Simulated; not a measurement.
## Structure relaxation of As2S

Level of theory: DFT r2SCAN, scalar-relativistic, plane waves, PAW. Cutoff 500 eV, Γ-centred k mesh, Gaussian smearing, no spin polarisation in the final step.

As2S was placed on the anti-beta-cristobalite structure type (Fd-3m, No. 227), with S in place of Si, As in place of O, at a guessed volume.

```xyz
6
Lattice="0.0000 4.1414 4.1414 4.1414 0.0000 4.1414 4.1414 4.1414 0.0000" Properties=species:S:1:pos:R:3 pbc="T T T"
As    5.1767    5.1767    5.1767
As    5.1767    3.1060    3.1060
As    3.1060    3.1060    5.1767
As    3.1060    5.1767    3.1060
S     4.1414    4.1414    4.1414
S     6.2120    6.2120    6.2120
```

Steps on the 4×4×4 mesh (6 atoms). 12 of 12 steps are shown, and the free energy counts from the last. Trial steps that were taken back and renewals of the plane-wave basis can be among the rows.

```tsv
step	ΔF (meV/atom)	V (Å³/atom)	P (GPa)
1	4013.3	23.68	86.94
2	2464.9	27.31	52.86
3	1436.9	31.30	31.75
4	756.2	35.77	18.28
5	341.1	40.66	9.71
6	123.7	45.96	3.84
7	70.0	51.30	-0.44
8	69.1	50.70	0.00
9	16.9	50.70	1.56
10	2.9	52.83	0.60
11	0.2	54.24	0.05
12	0.0	54.24	0.06
```

A final relaxation ran on a 6×6×6 mesh. The relaxed crystal, Fd-3m (No. 227):

Space group Fd-3m:1 (No. 227). a = 10.926 Å, b = 10.926 Å, c = 10.926 Å, α = 90.00°, β = 90.00°, γ = 90.00°
```
atom site symmetry x y z
  As   16c      .-3m  0.1250  0.1250  0.1250
   S    8a      -43m  0.5000  0.0000  0.5000
```

| Item | Value |
| --- | --- |
| Volume per atom | 54.34 Å³ |
| Density | 1.85 g/cm³ |
| Energy over the elements | 1.35 eV/atom |
| Gap on the 6×6×6 mesh | 0 eV (a metal) |

Energies over the elements count from the elements' standard structures at the same level, with no empirical corrections.

The final run used a 6×6×6 mesh on its 6-atom cell and 0.10 eV smearing. For metals, differences of a few meV/atom aren't resolved.

A structure relaxed within its symmetry needn't be a true minimum.

Cost: 3 runs of about 3.7 core-minutes in all, on Arm Neoverse V2 (shared hosts).